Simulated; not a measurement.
# 5-layer 2H-MoSSe (2H stacking) in a perpendicular field, part 2 of 3

What dipole does a perpendicular field induce in the 5-layer 2H-MoSSe (2H stacking)? A positive field points along +c.

Plane-wave DFT, PBE-D3(BJ), built-in PAW.

So far. Step 2 (Relaxation): The lattice constant a goes from 3.250 to 3.213 Å.

### Step 3. Atoms held, field 0, start network

A sawtooth potential applies the field, turning back in the middle of the vacuum. With the dipole correction the typed value is the field outside the slab. The induced dipole is small, so the SCF threshold is tight.

The cell differs from the one that the last finished run ended in (c 89.365 → 46.041 Å).

input.yaml

```yaml
crystal:
  lattice:
    - [3.2131115042, 0.0, 0.0]
    - [-1.6065557521, 2.7826361878, 0.0]
    - [0.0, 0.0, 46.0410896773]
  atoms:
    - { symbol: Se, position: [0.3333333333, 0.6666666667, 0.1954775628] }
    - { symbol: Mo, position: [0.0, 0.0, 0.2326582278] }
    - { symbol: S, position: [0.3333333333, 0.6666666667, 0.2659426] }
    - { symbol: Se, position: [0.0, 0.0, 0.330313415] }
    - { symbol: Mo, position: [0.3333333333, 0.6666666667, 0.3674567315] }
    - { symbol: S, position: [0.0, 0.0, 0.4007014269] }
    - { symbol: Se, position: [0.3333333333, 0.6666666667, 0.4650080524] }
    - { symbol: Mo, position: [0.0, 0.0, 0.5021448923] }
    - { symbol: S, position: [0.3333333333, 0.6666666667, 0.5353866003] }
    - { symbol: Se, position: [0.0, 0.0, 0.5996797293] }
    - { symbol: Mo, position: [0.3333333333, 0.6666666667, 0.6368204848] }
    - { symbol: S, position: [0.0, 0.0, 0.6700370738] }
    - { symbol: Se, position: [0.3333333333, 0.6666666667, 0.7341046589] }
    - { symbol: Mo, position: [0.0, 0.0, 0.7712155013] }
    - { symbol: S, position: [0.3333333333, 0.6666666667, 0.8045224372] }
kpoints:
  mp_grid: { grid: [18, 18, 1] }
  band_path:
    path: [[0, 0, 0], [0.5, 0, 0], [0.33333333, 0.33333333, 0], [0, 0, 0]]
    npoints: 16
hamiltonian:
  xc: pbe
  dispersion: d3bj
scf:
  occupations: { method: fermi_dirac, width: 0.02585 }
  convergence: { dr2_threshold: 1.0e-10 }
efield:
  axis: 3
  dipole_correction: true
  ramp_position: 0.97
  ramp_width: 0.06
  amplitude: 0
output:
  dos: { projected: true, e_range: [-6, 5] }
  write_potential: true
  write_density: true
  volumetric_format: npy
  elf: true
```

Command:

```console
$ dft run input.yaml --threads 4 --pin off --max-ram 16384MiB --backend cpu --events-out ev --progress --plain --runs-dir out
```

Numbers of over 12 decimals in the logs are rounded to 6 here.

Log:

```text
[...]
Crystal: 15 atoms, lattice volume = 411.650 Å³
Basis set: ecut = 420 eV, 8193 PW (Γ)
Bands: 108, of which v1, the nominal top of the filled ones, is band 90 counted from 1 (89 counted from 0)
Symmetry: 6 space group operations
[...]
k-points: 37 of 324 (time reversal used)
[...]
SCF iter   1: F=—  HF=-56653.673897 eV  |F-HF|=—  |Δ(HF+E_count)|=         —  Δρ=5.20e-3  dr2=8.43e-1  ethr=1.77e-3  p=-0.129 e·Å  D=-5.68e-2 V/Å  ΔV_dip=2.62 eV  dr2_dipole=7.58e-1  V_vac-E_F(+/−)=5.91/3.29 eV  ⟨swp⟩=7.5  Hψ=16045  notcnv=0  defer=52
efield: sawtooth ramp at fractional position 0.9700 (set: `efield.ramp_position`, or a place that a band, a saddle search or an elastic batch's reference lends), width 0.0600; the density the first Hamiltonian is built on has a dipole p = -0.129 e·Å; the dipole correction subtracts the counter field D = -5.68e-2 V/Å, which shifts the + side's vacuum level by +2.62 eV against the − side's; the planar-averaged density in the ramp window peaks in size at 3.6e-5 e/Å³
[...]
SCF iter   2: F=—  HF=-56653.819187 eV  |F-HF|=—  |Δ(HF+E_count)|=   1.45e-1  Δρ=7.57e-3  dr2=1.16e0  ethr=4.68e-4  p=-0.120 e·Å  D=-5.27e-2 V/Å  ΔV_dip=2.42 eV  dr2_dipole=9.41e-2  V_vac-E_F(+/−)=5.88/3.46 eV  ⟨swp⟩=3.0  Hψ=6449  notcnv=0  defer=350
[...]
SCF iter  20: F=-56653.659439 eV  HF=-56653.659439 eV  |F-HF|=1.31e-10  |Δ(HF+E_count)|=  1.02e-10  Δρ=6.21e-8  dr2=3.36e-11  ethr=1.00e-12  p=-0.106 e·Å  D=-4.67e-2 V/Å  ΔV_dip=2.15 eV  dr2_dipole=1.09e-11  V_vac-E_F(+/−)=5.80/3.66 eV  ⟨swp⟩=10.0  Hψ=13097  notcnv=0
SCF 1 converged in 20 iterations: F = -56653.659439 eV  dr2 = 3.36e-11
[...]
NSCF: frozen V_eff on 49 k-points
efield: sawtooth ramp at fractional position 0.9700 (kept from the solve that this one continues, or follows in the run), width 0.0600; the density the first Hamiltonian is built on has a dipole p = -0.106 e·Å; the dipole correction subtracts the counter field D = -4.67e-2 V/Å, which shifts the + side's vacuum level by +2.15 eV against the − side's; the planar-averaged density in the ramp window peaks in size at 8.3e-6 e/Å³
[...]
SCF converged after 20 iterations
Free energy (F): -56653.659439 eV
[...]
Internal energy: -56653.657087 eV  (E = F + TS)
E sigma→0 (E₀):  -56653.658263 eV
Entropy (-TS):   -0.002352 eV (-0.157 meV/atom)
Fermi energy:    6.925057 eV
Dipole field:    D = -0.046654 V/Å  (p = -0.106134 e·Å, saw-weighted, corrected)
Work function:   Φ+ = 5.8045 eV   Φ− = 3.6565 eV
Levels:          The Fermi level and band energies are counted from a zero that moves with the ramp; work functions are not
[...]
--- Band table (eV; the first three rows and the last of 37) ---
  k-point 0: bands = [... 86 lower, 6.0897, 6.3141, 6.5762, 6.9840, 8.1816, 8.1816, 8.5364, 8.5364, ... 14 higher]
  k-point 1: bands = [... 86 lower, 6.0786, 6.3062, 6.5278, 6.9187, 8.1164, 8.2278, 8.3528, 8.4817, ... 14 higher]
  k-point 2: bands = [... 86 lower, 5.9351, 6.2142, 6.4042, 6.7233, 7.8713, 8.0512, 8.2025, 8.3415, ... 14 higher]
  k-point 36: bands = [... 86 lower, 5.6705, 5.9730, 6.2733, 6.7295, 7.0110, 7.3756, 7.6768, 7.9048, ... 14 higher]
```

Elapsed: 2.7 min, on 4 threads of Arm Neoverse V1, shared host; peak memory 2.5 GiB; 11 min of CPU time.

The column dr2 measures how far the density is from self-consistency, as an energy; F and HF (Harris–Foulkes) agree once it is small.

This step gave:

```yaml
energy_at_zero_smearing: -56653.6583 eV
work_function_upper_face: 5.804 eV
work_function_lower_face: 3.656 eV
dipole_along_the_normal: -0.1061 e·Å
step_between_the_vacuum_levels: 2.148 eV
```

The electron's electrostatic potential energy less the Fermi level oscillates, so the rows of the table below give means over windows of 6.19 Å about each position, cut where the curve ends. Its maxima inside the range that stand out by 2 % of the span (Å: eV): 14.0: -1.30, 20.1: -0.997, 26.5: -0.700, 32.7: -0.361. Its minima: 11.2: -12.0, 17.4: -11.6, 23.6: -11.3, 29.8: -11.0, 36.0: -10.5.

Running mean over a fixed 2.7 Å (it still follows the layers) of the planar mean; the ramp of the sawtooth is left out. The electron's electrostatic potential energy less the Fermi level by z; means over each step:

```
z (Å)  electron's electrostatic potential energy less the Fermi level (eV)
 6.69                                                                0.549
12.88                                                                -6.62
19.07                                                                -6.29
25.26                                                                -6.00
31.45                                                                -5.68
37.64                                                                -2.09
```

The density of states has structure finer than the step of the table below, so its rows give means over 0.2 eV, whole bins alone (the curve runs from -6 to 1.99 eV). Peaks (eV: height): -4.51: 19.7, -3.22: 19.9, -2.03: 19.9, 1.55: 21.2, 1.72: 19.7, 1.91: 20.7, 1.97: 21.5.

Density of states against energy, zero at the Fermi level; means over each step:

```
energy (eV)  density of states (states/eV a cell)
       -5.8                                  9.15
       -5.6                                  11.1
       -5.4                                  9.95
       -5.2                                  12.5
       -5.0                                  10.2
       -4.8                                  11.6
       -4.6                                  12.1
       -4.4                                  12.2
       -4.2                                  11.9
       -4.0                                  15.0
       -3.8                                  11.2
       -3.6                                  13.1
       -3.4                                  11.4
       -3.2                                  15.4
       -3.0                                  12.5
       -2.8                                  12.5
       -2.6                                  13.0
       -2.4                                  13.4
       -2.2                                  12.3
       -2.0                                  12.7
       -1.8                                  13.0
       -1.6                                  10.2
       -1.4                                  9.59
       -1.2                                  7.08
       -1.0                                  5.31
       -0.8                                  5.64
       -0.6                                  3.78
       -0.4                                  2.11
       -0.2                                 0.673
        0.0                                 0.844
        0.2                                  3.05
        0.4                                  4.13
        0.6                                  6.51
        0.8                                  9.59
        1.0                                  11.0
        1.2                                  13.5
        1.4                                  13.7
        1.6                                  16.1
        1.8                                  15.7
```

Projected DOS per atom over height of the atomic layer and energy from the Fermi level. Layers: Se Mo S Se Mo S Se Mo S Se Mo S Se Mo S from below.

Ten even steps from '0' (0.00 states/eV) to '9' (2.93 states/eV), each cell a mean:
```
131252262292171
142272292171010
272281171030000
291161020000000
271010000000000
010000000000000
000000000000030
000000000020163
000000020152111
000031162131332
030152121332433
152221332432312
221332433323132
332433312122122
433212132132344
322132122243122
132232344222334
233233222233111
333223333212111
222333112111344
334111111223321
111111233333210
```
Columns: height of the atomic layer (Å) from 9 to 37.0 (not evenly spaced); rows upwards: energy from the Fermi level (eV) from -5.96 to 1.96.

Electronic bands along the path, in eV, zero at the Fermi level:

```
  point  band 87  band 88  band 89  band 90  band 91  band 92  band 93  band 94
      Γ    -0.84    -0.61    -0.35     0.06     1.26     1.26     1.61     1.61
halfway    -1.57    -1.54    -1.27    -0.88     0.29     0.75     0.77     1.06
      M    -1.33    -1.31    -0.86    -0.83     0.60     0.96     0.97     1.26
halfway    -1.49    -1.19    -0.88    -0.42     0.47     0.83     1.13     1.28
      K    -1.25    -0.95    -0.65    -0.20     0.09     0.45     0.75     0.98
halfway    -1.56    -1.35    -1.25    -0.79     0.02     0.44     0.72     0.78
      Γ    -0.84    -0.61    -0.35     0.06     1.26     1.26     1.61     1.61
```

Electrostatic potential energy in the ca plane at fractional y = 0.667, with atoms of Se and S and Mo within 0.2 Å of it. With pseudopotentials it is smooth inside the atoms' cores, unlike the true potential.

Ten even steps from '0' (-39 eV) to '9' (12 eV), each cell a mean:
```
99999999999999999999988755789999999876788888
99999999999999999999998655789999999876788888
99999999999999999987788777888889999988887667
99999999999999999865557888863358999999873113
99999999999999999757755898722226999999850000
99999999999999999757755898722226999999840000
99999999999999999855557888852248999999862002
99999999999999999987678877887789999988887557
```
Columns run along c (16.0 Å, from fractional 0.04 to 0.39 of the cell; values clipped at the 3rd and 97th percentile), rows up along a (3.2 Å). Atoms in or near the plane, at fractional coordinates: Se at (0.20, 0.33), S at (0.27, 0.33), Mo at (0.37, 0.33).

ELF in the ca plane at fractional y = 0.667, with atoms of Se and S and Mo within 0.2 Å of it. It is the smooth field of the valence electrons, not physical close to the nuclei.

Values, 5 rows by 16 columns, each cell a mean:
```
0.00 0.00 0.00 0.00 0.00 0.03 0.16 0.30 0.22 0.24 0.25 0.09 0.45 0.71 0.49 0.31
0.00 0.00 0.00 0.00 0.01 0.16 0.51 0.59 0.29 0.28 0.61 0.34 0.31 0.64 0.39 0.28
0.00 0.00 0.00 0.00 0.06 0.56 0.84 0.57 0.45 0.48 0.59 0.79 0.09 0.28 0.43 0.63
0.00 0.00 0.00 0.00 0.09 0.62 0.83 0.42 0.46 0.50 0.38 0.85 0.08 0.19 0.48 0.61
0.00 0.00 0.00 0.00 0.02 0.32 0.73 0.71 0.37 0.37 0.76 0.56 0.21 0.52 0.35 0.41
```
Columns run along c (16.0 Å, from fractional 0.04 to 0.39 of the cell), rows up along a (3.2 Å). Atoms in or near the plane, at fractional coordinates: Se at (0.20, 0.33), S at (0.27, 0.33), Mo at (0.37, 0.33).

Valence density in the ca plane at fractional y = 0.667, with atoms of Se and S and Mo within 0.2 Å of it. It is the smooth field of the valence electrons, not physical close to the nuclei.

Values in e/Å³, 5 rows by 16 columns, each cell a mean:
```
 0  0  0  0  0  0  0  1  0  0  0  0  0  0  0  0
 0  0  0  0  0  0  0  0  0  0  0  0  0  1  0  0
 0  0  0  0  0  7  2  0  1  1  0  0  0  4  1  0
 0  0  0  0  0 14  3  0  1  1  0  0  1  5  2  0
 0  0  0  0  0  1  1  0  1  0  0  0  0  1  1  0
```
Columns run along c (16.0 Å, from fractional 0.08 to 0.42 of the cell), rows up along a (3.2 Å). Atoms in or near the plane, at fractional coordinates: Se at (0.20, 0.33), S at (0.27, 0.33), Mo at (0.37, 0.33).

The work function of the upper face is 5.80 eV.

### Step 4. Single point, field 0.1 V/Å

Edit input.yaml of step 3 so:

```diff
@@ -37,5 +37,4 @@
   ramp_width: 0.06
-  amplitude: 0
+  amplitude: 0.1
 output:
-  dos: { projected: true, e_range: [-6, 5] }
   write_potential: true
@@ -43,2 +42 @@
   volumetric_format: npy
-  elf: true
```

Log:

```text
[...]
Crystal: 15 atoms, lattice volume = 411.650 Å³
Basis set: ecut = 420 eV, 8193 PW (Γ)
Bands: 108, of which v1, the nominal top of the filled ones, is band 90 counted from 1 (89 counted from 0)
Symmetry: 6 space group operations
[...]
k-points: 37 of 324 (time reversal used)
[...]
k-point 0: bands = [... 86 lower, 6.0874, 6.3171, 6.5763, 6.9879, 8.1685, 8.1685, 8.5248, 8.5248, ... 14 higher]
  k-point 1: bands = [... 86 lower, 6.0755, 6.3095, 6.5290, 6.9232, 8.1027, 8.2152, 8.3344, 8.4785, ... 14 higher]
  k-point 2: bands = [... 86 lower, 5.9315, 6.2116, 6.4092, 6.7313, 7.8506, 8.0386, 8.1891, 8.3374, ... 14 higher]
  k-point 36: bands = [... 86 lower, 5.6669, 5.9675, 6.2649, 6.7404, 6.9969, 7.3725, 7.6713, 7.8922, ... 14 higher]
[key lines of the parts left out:]
SCF converged after 41 iterations
Free energy (F): -56653.656237 eV
Fermi energy:    6.916212 eV
Dipole field:    D = 0.018515 V/Å  (p = 0.042121 e·Å, saw-weighted, corrected)
```

Elapsed: 3.9 min, on 4 threads; peak memory 2.2 GiB.

The dipole is 0.0421 e·Å, 0.148 e·Å from its value without field.

### Step 5. Single point, field -0.1 V/Å

Edit input.yaml of step 4 so:

```diff
@@ -37,3 +37,3 @@
   ramp_width: 0.06
-  amplitude: 0.1
+  amplitude: -0.1
 output:
```

Log:

```text
[...]
Crystal: 15 atoms, lattice volume = 411.650 Å³
Basis set: ecut = 420 eV, 8193 PW (Γ)
Bands: 108, of which v1, the nominal top of the filled ones, is band 90 counted from 1 (89 counted from 0)
Symmetry: 6 space group operations
[...]
k-points: 37 of 324 (time reversal used)
[...]
k-point 0: bands = [... 86 lower, 6.0917, 6.3098, 6.5755, 6.9790, 8.1961, 8.1961, 8.5436, 8.5436, ... 14 higher]
  k-point 1: bands = [... 86 lower, 6.0815, 6.3014, 6.5260, 6.9130, 8.1316, 8.2418, 8.3727, 8.4852, ... 14 higher]
  k-point 2: bands = [... 86 lower, 5.9388, 6.2159, 6.3976, 6.7141, 7.8933, 8.0650, 8.2172, 8.3459, ... 14 higher]
  k-point 36: bands = [... 86 lower, 5.6742, 5.9785, 6.2815, 6.7156, 7.0266, 7.3790, 7.6823, 7.9184, ... 14 higher]
[key lines of the parts left out:]
SCF converged after 34 iterations
Free energy (F): -56653.677454 eV
Fermi energy:    6.933479 eV
Dipole field:    D = -0.111697 V/Å  (p = -0.254102 e·Å, saw-weighted, corrected)
```

It took 3.5 min on 4 threads; peak memory 2.2 GiB; 14 min of CPU time.

The dipole is -0.254 e·Å, -0.148 e·Å from its value without field.

### Step 6. Atoms held, field 0.2 V/Å

Edit input.yaml of step 5 so:

```diff
@@ -37,3 +37,3 @@
   ramp_width: 0.06
-  amplitude: -0.1
+  amplitude: 0.2
 output:
```

Log:

```text
[...]
Crystal: 15 atoms, lattice volume = 411.650 Å³
Basis set: ecut = 420 eV, 8193 PW (Γ)
Bands: 108, of which v1, the nominal top of the filled ones, is band 90 counted from 1 (89 counted from 0)
Symmetry: 6 space group operations
[...]
k-points: 37 of 324 (time reversal used)
[...]
k-point 0: bands = [... 86 lower, 6.0846, 6.3194, 6.5762, 6.9915, 8.1558, 8.1558, 8.5100, 8.5100, ... 14 higher]
  k-point 1: bands = [... 86 lower, 6.0721, 6.3117, 6.5300, 6.9274, 8.0892, 8.2029, 8.3161, 8.4746, ... 14 higher]
  k-point 2: bands = [... 86 lower, 5.9275, 6.2085, 6.4133, 6.7387, 7.8299, 8.0264, 8.1760, 8.3331, ... 14 higher]
  k-point 36: bands = [... 86 lower, 5.6631, 5.9620, 6.2570, 6.7497, 6.9833, 7.3689, 7.6659, 7.8796, ... 14 higher]
[key lines of the parts left out:]
SCF converged after 32 iterations
Free energy (F): -56653.667869 eV
Fermi energy:    6.906380 eV
Dipole field:    D = 0.083752 V/Å  (p = 0.190529 e·Å, saw-weighted, corrected)
```

Wall time 3.4 min (4 threads); peak memory 2.2 GiB.

The dipole is 0.191 e·Å, 0.297 e·Å from its value without field.

(Continued in part 3 of 3.)

[Logs are printed without paths, hosts, clocks, repeated set-up lines and the standing remarks that a program may print on its own settings, such as how far it seeks lower states.]

[Hosts, paths, dates, database ids (printed as entryN), source tags and the programs' standing remarks are cut or masked in the printed files.]

[Maps of the electrostatic potential energy from the program leave out the sawtooth potential of an applied field or a dipole correction, so their vacuum need not be flat; planar profiles and work functions include it.]

[The density of states shown here was stored with 400 of the rows of the run's finer table, so its peaks can read low, often by over a quarter, or be missed, and its means over a window can be off by a tenth or more.]
